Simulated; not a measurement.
The calculation used DFT PBE, scalar-relativistic, plane waves, PAW. Each cell gets a short relaxation within its symmetry: 420 eV, a coarse mesh through Γ, smearing of 0.15 eV, at most 16 steps to 0.08 eV/Å and 0.8 GPa. Magnetic atoms start with parallel moments. Energies are free energies per atom, good to about 0.1 eV/atom between metallic cells, end volumes are rough, and groups of ends are read at 0.1 Å.

Two trial cells of Sr2NiS3, not yet relaxed:

A.

Space group P-3m1 (No. 164). a = 6.099 Å, b = 6.099 Å, c = 5.261 Å, α = 90.00°, β = 90.00°, γ = 120.00°
```csv
atom,site,symmetry,x,y,z
Sr,2d,3m.,0.3333,0.6667,0.9384
Ni,1b,-3m.,0.0000,0.0000,0.5000
S,3f,.2/m.,0.5000,0.0000,0.5000
```

B.

Space group P4mm (No. 99). a = 3.866 Å, b = 3.866 Å, c = 9.425 Å, α = 90.00°, β = 90.00°, γ = 90.00°
```json
{"atom": "Sr", "site": "1a", "symmetry": "4mm", "x": "0.0000", "y": "0.0000", "z": "0.0095"}
{"atom": "Sr", "site": "1b", "symmetry": "4mm", "x": "0.5000", "y": "0.5000", "z": "0.4938"}
{"atom": "Ni", "site": "1b", "symmetry": "4mm", "x": "0.5000", "y": "0.5000", "z": "0.1658"}
{"atom": "S", "site": "1a", "symmetry": "4mm", "x": "0.0000", "y": "0.0000", "z": "0.6709"}
{"atom": "S", "site": "1a", "symmetry": "4mm", "x": "0.0000", "y": "0.0000", "z": "0.3258"}
{"atom": "S", "site": "1b", "symmetry": "4mm", "x": "0.5000", "y": "0.5000", "z": "0.8342"}
```

**Question.** Compare their energies before and after the relaxation.

**Answer.** As given, B is lower by 0.21 eV/atom. Relaxed, B is lower by 0.53 eV/atom, so the order holds. A goes from P-3m1 at 28.2 Å³/atom to P6/mmm at 28.0 Å³/atom and gains 0.27 eV/atom. B goes from P4mm at 23.5 Å³/atom to P4mm at 25.8 Å³/atom and gains 0.59 eV/atom. The closest pair in A goes from Sr–S at 2.90 Å to Sr–S at 2.89 Å. The closest pair in B goes from Sr–S at 2.98 Å to Ni–S at 2.21 Å. At the end: counting S atoms around Ni and Sr (those within 1.25 times the shortest such distance or 1.15 times the sum of covalent radii; the shortest distance is added where it is long for a bond; a slash parts the counts of unlike sites), A has Sr 6, Ni 6 from 3.3 Å and B has Sr 4/6, Ni 1.

No Hubbard U is applied to the 3d shell of Ni. Other magnetic orders may lie lower.

Time and hardware: of two of the runs behind this (PBE cell relaxation; inputs of 6 atoms), the shorter needed 1.9 min of wall time and the longer 4.8 min, on one thread of Intel Xeon at 2.5 GHz (Skylake/Cascade Lake). Launch command: `dft run input.yaml --threads 1 --pin off --max-ram 2560MiB --backend cpu --events-out ev --progress --plain --runs-dir out`. The hosts were shared with other jobs. The program was a development build.
